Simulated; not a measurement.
A free-standing 1T monolayer of GeBr2 was relaxed with 5 functionals in a plane-wave code, cell and atoms free, the symmetry of the start kept (meshes: PBE 12×12×1, r2SCAN 6×6×1, PBEsol 6×6×1, LDA 6×6×1, HSE06 6×6×1). Spin-unpolarised throughout. Whether this structure exists isn't addressed.

The PBEsol result:
```cif
data_structure
_symmetry_space_group_name_H-M 'P 1'
_symmetry_Int_Tables_number 1
_cell_length_a 3.9731
_cell_length_b 3.9731
_cell_length_c 29.5158
_cell_angle_alpha 90.000
_cell_angle_beta 90.000
_cell_angle_gamma 120.000
_cell_volume 403.51
loop_
_atom_site_label
_atom_site_type_symbol
_atom_site_fract_x
_atom_site_fract_y
_atom_site_fract_z
_atom_site_occupancy
Ge1 Ge 0.00000 0.00000 0.30492 1
Br1 Br 0.33333 0.66667 0.35912 1
Br2 Br 0.66667 0.33333 0.25072 1
```
The sheet repeats along a and b alone.

The sheet's in-plane cell has a = 3.973 Å, b = 3.973 Å (γ = 120.0°), and its outermost atoms lie 3.20 Å apart along the normal. Around Ge lie 6 Br at 2.80 Å; around Br lie 3 Ge at 2.80 Å.

Question: How does the cell change with LDA?

Answer: a = 3.912 Å; the area differs by -3.1 % from PBEsol's. Ge has 6 Br at 2.77 Å; Br has 3 Ge at 2.77 Å.

Question: How does the cell change with PBE?

Answer: a = 4.069 Å; the area differs by +4.9 % from PBEsol's. Ge is surrounded by 6 Br at 2.85 Å; Br is surrounded by 3 Ge at 2.85 Å.

Question: Held at the r2SCAN cell, what mean stress do LDA and PBE find, and does its sign point to their own minimum?

Answer: Yes. LDA -1.63 N/m, and its relaxed area is -5.6 % from r2SCAN's; PBE +0.56 N/m, and its relaxed area is +2.1 % from r2SCAN's. Compression counts positive, so a positive stress asks for a larger cell.

Cost: 7 timed runs behind this (inputs of 3 atoms) took 4.7 s to 3.2 min of wall time each (median 13 s), on 2 threads of AMD EPYC 7R13 (Zen 3), plus one NVIDIA H100 GPU for 5 of the runs. For example: LDA single point, 4.7 s on 2 threads; HSE06 relaxation, 3.2 min on one NVIDIA H100 GPU, with 2 threads. The times give a sense of scale, and aren't a controlled comparison. The hosts were shared with other jobs. The program was a development build.
